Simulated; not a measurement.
# What settings do to one calculation: Ge started on a N site next to a N vacancy in zincblende GaN, 15 atoms, charge 0

unnamed code (PAW, plane waves), atoms fixed. The base input:

```yaml
crystal:
  lattice:
    - [8.996242, 0.000000, 0.000000]
    - [0.000000, 4.498121, 0.000000]
    - [0.000000, 0.000000, 4.498121]
  atoms:
    - { symbol: Ga, position: [0.989287, 0.991272, 0.993220] }
    - { symbol: Ga, position: [0.511497, 0.018399, 0.013483] }
    - { symbol: Ga, position: [0.248475, 0.510690, 0.011813] }
    - { symbol: Ga, position: [0.750341, 0.492053, 0.996575] }
    - { symbol: Ga, position: [0.241789, 0.988695, 0.547270] }
    - { symbol: Ga, position: [0.753868, 0.010075, 0.485516] }
    - { symbol: Ga, position: [0.991504, 0.491562, 0.470859] }
    - { symbol: Ga, position: [0.508716, 0.474633, 0.512154] }
    - { symbol: N, position: [0.128250, 0.268863, 0.258878] }
    - { symbol: N, position: [0.870649, 0.763543, 0.260334] }
    - { symbol: N, position: [0.364431, 0.235829, 0.740697] }
    - { symbol: N, position: [0.878883, 0.270545, 0.749205] }
    - { symbol: N, position: [0.121582, 0.742963, 0.732689] }
    - { symbol: N, position: [0.620600, 0.752621, 0.731720] }
    - { symbol: Ge, position: [0.619763, 0.271696, 0.233877] }
kpoints:
  mp_grid: { grid: [2, 2, 2], shift: [0.5, 0.5, 0.5] }
hamiltonian:
  xc: pbesol
scf:
  occupations: { method: fermi_dirac, width: 0.01 }
output:
  forces: true
  eigenvalues: true
  stress: true
  populations: true
```

Command:

```sh
dft run in.yaml --threads 8 --pin off --max-ram 13300MiB --runs-dir r --events-out ev --progress --plain
```

It converged in 8 iterations and 1.1 s of wall time on a shared host; largest force component 10.97 eV/Å, pressure 32.32 GPa. The cutoff was the default, 420 eV. The base isn't a converged reference: it has few k points, and its atoms are unrelaxed, some of them close together. Each run below changes the keys shown and caps the iterations.

| run | changed | ending | iterations | free energy less the base (meV per atom) | rms change of forces (eV/Å) | change of pressure (GPa) | wall time (s, shared host) |
| --- | --- | --- | --- | --- | --- | --- | --- |
| 1 | n_extra_bands 1, accuracy low (cutoff and grids as in the base), max_iter 70 | converged | 9 | 0.0 | 0.000 | 0.00 | 0.8 CPU |
| 2 | max_iter 6 | not converged | – | – | – | – | – |
| 3 | xc r2scan, max_iter 60, k points a 2×2×2 mesh centred on Γ | converged | 9 | other zero | 0.110 | 1.07 | 2.2 CPU |
| 4 | n_extra_bands 60, max_iter 100 | converged | 8 | 0.0 | 0.000 | 0.00 | 1.1 CPU |
| 5 | ecutrho_ratio 8, initial_magnetization 8, ecutwfc 300 eV, max_iter 80 | converged | 16 | 187.1 | 0.146 | 0.55 | 1.8 CPU |
| 6 | n_extra_bands 0, max_iter 60, k points a 3×3×3 mesh centred on Γ, total_charge -1 | refused | – | – | – | – | – |
| 7 | occupations gaussian, max_iter 70 | converged | 8 | 0.0 | 0.000 | 0.00 | 0.9 CPU |
| 8 | dr2_threshold 1e-05, mixing algorithm msr1, max_iter 80 | converged | 6 | 0.0 | 0.001 | 0.00 | 0.8 CPU |

«Other zero»: another functional, charge or dispersion term moves the zero of energy, so the difference says nothing of accuracy.

**Question.** Which changes leave the result alone, and which of the same physical model moves the forces most?

**Answer.** The forces move by under 0.002 eV/Å in runs 1, 4, 7, 8. Run 5 (ecutrho_ratio 8, initial_magnetization 8, ecutwfc 300 eV, max_iter 80) moves them most among the runs with the same functional, charge and dispersion term, by 0.146 eV/Å.

**Question.** Why did some runs give no result?

**Answer.** - run 2: did not converge after 6 iterations: onsite_residual = 7.22e-6 (threshold 1.00e-7), under the density mixer `msr1`, which `scf.mixing.algorithm: auto` chose by the deck's other keys (type `scf.mixing.algorithm: msr1` to keep it);
- run 6: inconsistent input (scf.n_extra_bands, scf.occupations.method): n_bands = 75 leaves no empty band above the 75 bands per channel that the deck's 149 electrons occupy, and the occupations search for the Fermi level (a smearing at a finite width, or …

Hardware used for the timed runs behind this: 8 threads of Intel Xeon 6975P-C. The machines were shared with other jobs. The program was a development build.
